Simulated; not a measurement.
## CsAuBr₃: reading a single point

```
Cs Au Br
1.0
     3.76697    6.52459    0.00000
    -3.76697    6.52459    0.00000
     0.00000    0.00000    6.25333
Cs Au Br
2 2 6
Direct
  0.33330 0.33340 0.75000
  0.66660 0.66670 0.25000
  0.00000 0.00000 0.00000
  0.00000 0.00000 0.50000
  0.15432 0.15432 0.25000
  0.84568 0.30864 0.75000
  0.69136 0.15432 0.25000
  0.84568 0.84568 0.75000
  0.15432 0.69136 0.25000
  0.30864 0.84568 0.75000
```

Single point with PBE, no spin polarisation. Cutoff 420 eV, PAW datasets, 5×5×6 Γ-centred k mesh, fermi-dirac filling (width 0.0242 eV).

- Formation energy: -0.54 eV an atom against the elements' usual phases (free molecules for gases, crystals otherwise, with no correction for O₂ or N₂), so it is bound against them; other compounds may still compete. Relaxing would lower it.
- Stress: The pressure is 9.5 GPa (compression positive), so with the atoms held at these fractions the cell would first expand; the forces are large, so a full relaxation may end otherwise. The principal stresses 8.6, 8.6, 11.2 GPa differ, so its shape would change too.
- Charges: Bader charges in e: Cs +0.83, Au +0.40, Br -0.41. In the mean Cs gives up most and Br takes most.
- Forces: The largest is on Br5 (and as large on other atoms): 2.64 eV/Å, components (0.00, 2.64, 0.00). It makes 142° with the line to a nearest neighbour, Au3 at 2.55 Å, pointing away from it.
- Electronic structure: It is a metal, with about 6.6 states/eV a cell as the mean within 0.25 eV of the Fermi level, mostly Br p (61 %) and Au d (34 %).
- Contacts: Au–Br at 2.55 Å: least valence density 0.49 e/Å³ and ELF 0.30 there. Cs–Br at 3.77 Å: least valence density 0.05 e/Å³ and ELF 0.04 there. Both are smooth PAW fields, read partly inside the augmentation spheres.

Origin: a known structure type with other elements, at an estimated volume, so it need not be a known compound. Caveats: many states at the Fermi level without spin polarisation, so a magnetic state may lie lower; the Fermi level lies in a narrow band between gaps, which spin or distortion may split; atoms or cell far from equilibrium.

Run time: the run behind this (10 atoms in its input) took 2.3 min of wall time on one thread (processor not recorded). The program was a development build.
